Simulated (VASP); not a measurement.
Input of a VASP 6.6.1 run:

The input INCAR:

```
PREC     = Normal         # precision mode
ENCUT    = 520            # plane-wave cutoff, eV
EDIFF    = 1E-4           # SCF threshold, eV
ISMEAR   = 0              # smearing method
SIGMA    = 0.15           # smearing width, eV
LREAL    = False          # projectors in reciprocal space
LASPH    = True           # aspherical terms in the spheres
NELM     = 60             # most SCF steps
ALGO     = Fast           # electronic algorithm
ISIF     = 3              # what is computed and relaxed
LWAVE    = False          # write WAVECAR
LCHARG   = False          # write CHGCAR
GGA      = PE             # functional
IBRION   = 2              # ionic algorithm
NSW      = 24             # ionic steps
EDIFFG   = -0.08          # ionic threshold
KPAR     = 2
```

Contents of KPOINTS:

```
regular mesh
0
Gamma
  3 3 2
```

File POSCAR:

```
MgSe
1.0
    4.2834393300      0.0000000000      0.0000000000
    0.0000000000      4.2834393300      0.0000000000
    0.0000000000      0.0000000000      7.6169829100
Mg Se
3 3
Direct
    0.0000000000      0.0000000000      0.3236124600
    0.0000000000      0.0000000000      0.6763875400
    0.5000000000      0.5000000000      0.0000000000
    0.0000000000      0.0000000000      0.0000000000
    0.0000000000      0.5000000000      0.0000000000
    0.5000000000      0.0000000000      0.0000000000
```

Potentials or basis: VASP PAW PBE potentials, release 64 (Mg, Se).

The run is started by

```bash
$ cat potpaw_PBE.64/Mg/POTCAR potpaw_PBE.64/Se/POTCAR > POTCAR
$ mpirun -np 2 vasp_std > vasp.out
```

(1) Estimate the band gap on the k mesh.

(2) Estimate the space group after relaxing (to 0.05 Å).

(3) What does it give for the relaxed cell?

Answers

(1) none (metal or under the smearing width).

(2) P4/mmm (No. 123).

(3) a = 5.693 Å, b = 5.693 Å, c = 7.709 Å, α = 90.00°, β = 90.00°, γ = 90.00°.

Caveat: the k mesh is coarse (spacing up to 0.49 Å⁻¹), so the values aren't converged.

Run time: the PBE cell relaxation behind this (6 atoms in its input) took 66 s of wall time on 2 MPI ranks of Intel Xeon Platinum 8259CL (Skylake/Cascade Lake). The host was shared with other jobs.
